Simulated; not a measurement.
**Band structure of AlAs**

```
Al As
1.0
     4.04184    0.00000    0.00000
    -2.02092    3.50034    0.00000
     0.00000    0.00000    6.64323
Al As
2 2
Direct
  0.33333 0.66667 0.00073
  0.66667 0.33333 0.50073
  0.33333 0.66667 0.37527
  0.66667 0.33333 0.87527
```

Atoms are numbered in the order listed.

Conventional cell: a = 4.042 Å, b = 4.042 Å, c = 6.643 Å, α = 90.00°, β = 90.00°, γ = 120.00°. Al (atom 1) is surrounded by 4 As at 2.48 to 2.49 Å. As (atom 3) is surrounded by 4 Al at 2.48 to 2.49 Å.

The structure comes from a relaxation in the same program, started in the wurtzite type, and has space group P6_3mc. Whether it is a known phase or the ground state wasn't checked.

Level of theory: DFT, PBE, all-electron LAPW, scalar-relativistic.

The runs use a Γ-centred 12×12×6 k mesh, Fermi–Dirac smearing of 0.03 eV, basis error target 1 meV/atom, no spin polarisation.

Points in fractions of the reciprocal vectors of this cell: Γ (0, 0, 0), M (0.5, 0, 0), K (0.333, 0.333, 0), A (0, 0, 0.5), L (0.5, 0, 0.5), H (0.333, 0.333, 0.5). The path joins them by straight lines in the order Γ–M–K–Γ–A–L–H–A–L; legs that retrace an earlier one aren't tabulated. Energies are in eV from the top of the valence band.

**Question.** Is there a gap, and where are the band edges?

**Answer.** 1.69 eV, direct at Γ.

**Question.** List the levels between -14 and 4.5 eV at the symmetry points.

**Answer.** 
Γ: -11.78, -10.44, -5.52, -0.94 (×2), -0.12, 0.00 (×2), 1.69, 1.79, 3.95 (×2), 4.37
M: -10.47, -9.92, -5.39, -4.60, -3.44, -2.17, -1.98, -0.89, 1.77, 2.98, 3.77
K: -10.06 (×2), -4.77 (×2), -3.92, -2.54 (×2), -2.38, 2.26
A: -11.23 (×2), -3.44 (×2), -0.52 (×4), 2.44 (×2)
L: -10.19 (×2), -5.43 (×2), -1.70 (×2), -1.64 (×2), 1.92 (×2), 3.13 (×2)
H: -10.03 (×2), -5.27 (×2), -3.31 (×2), -1.28 (×2), 2.66 (×2)

Time and hardware: the run behind this (4 atoms in its input) took 2.6 min (wall time) on one thread of Arm Neoverse V2, with a peak memory of 0.61 GiB. Command: `dft run input.yaml --threads 1 --pin off --max-ram 3072MiB --backend cpu --events-out ev --progress --plain --runs-dir out`. The host was shared with other jobs. The program was a development build.
